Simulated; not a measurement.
## ThSb (NiAs-type structure)

The computed numbers are results of PBEsol, scalar-relativistic (no spin polarisation) in a plane-wave PAW code at 420 eV, Γ-centred 8×8×4 mesh, 0.05 eV Gaussian smearing. The datasets are the program's generated set soft_2.

```
Th Sb
1.0
     4.37051    0.00000    0.00000
    -2.18525    3.78497    0.00000
     0.00000    0.00000    7.76333
Th Sb
2 2
Direct
  0.00000 0.00000 0.00000
  0.00000 0.00000 0.50000
  0.33333 0.66667 0.25000
  0.66667 0.33333 0.75000
```

This is a trial structure; measured cells of the compound in the Crystallography Open Database are in space group Fm-3m (rock salt).

The cell above was scaled in volume, and shape and atoms were relaxed at each volume within its symmetry. Energies are counted from the cell above.

The cell is relaxed to zero pressure at this level.

```
V (Å³/atom)  ΔE (meV/atom)  P from the stress (GPa)
     30.821          13.19                     3.44
     31.464           3.15                     1.63
     32.106           0.00                    -0.02
     32.748           3.07                    -1.50
     33.390          11.75                    -2.83
```

Task: Do the energies and the pressures agree? Compare −ΔE/ΔV between neighbouring points (1 meV/Å³ = 0.1602 GPa) with the mean of their pressures.

Result: 
```
interval (Å³/atom)  −ΔE/ΔV (GPa)  mean P (GPa)
    30.82 to 31.46           2.5           2.5
    31.46 to 32.11           0.8           0.8
    32.11 to 32.75          -0.8          -0.8
    32.75 to 33.39          -2.2          -2.2
```
They differ by 0.03 GPa at most.

Task: What do the two routes give for V0, B0 and B0′?

Result: A third-order Birch–Murnaghan fit of the energies: V0 = 32.10 Å³/atom, B0 = 78 GPa, B0′ = 4.1. A polynomial of P in ln V, with B = −dP/d ln V at P = 0: V0 = 32.10 Å³/atom, B0 = 78 GPa, B0′ = 4.1.

B0·V0 = 77.6 GPa × 32.10 Å³ = 15.54 eV/atom sets the scale: near the minimum ΔE ≈ ½ B0 V0 x², with x = V/V0 − 1, and a pressure of 0.8 GPa squeezes the volume by about 1 %. At the ends of the curve: x = −4.0 % predicts 12.3 meV/atom and the run gives 13.2; x = +4.0 % predicts 12.6 meV/atom and the run gives 11.8. The lopsidedness is anharmonic: atoms resist being pushed together more than being pulled apart.

For elements this heavy, spin–orbit coupling would shift levels and gaps; it isn't included here. The run is a metal.

Wall-clock times with 4 atoms in the input, where recorded: PBEsol fixed-volume relaxation (4 runs), 11 to 15 s each; PBEsol single point, 21 s. They ran on 4 threads of Arm Neoverse N1. Launch command: `dft run input.yaml --threads 4 --pin off --max-ram 4096MiB --backend cpu --events-out ev --progress --plain --runs-dir out`. Each time covers all that its run computed. The hosts were shared, and the program was a development build.
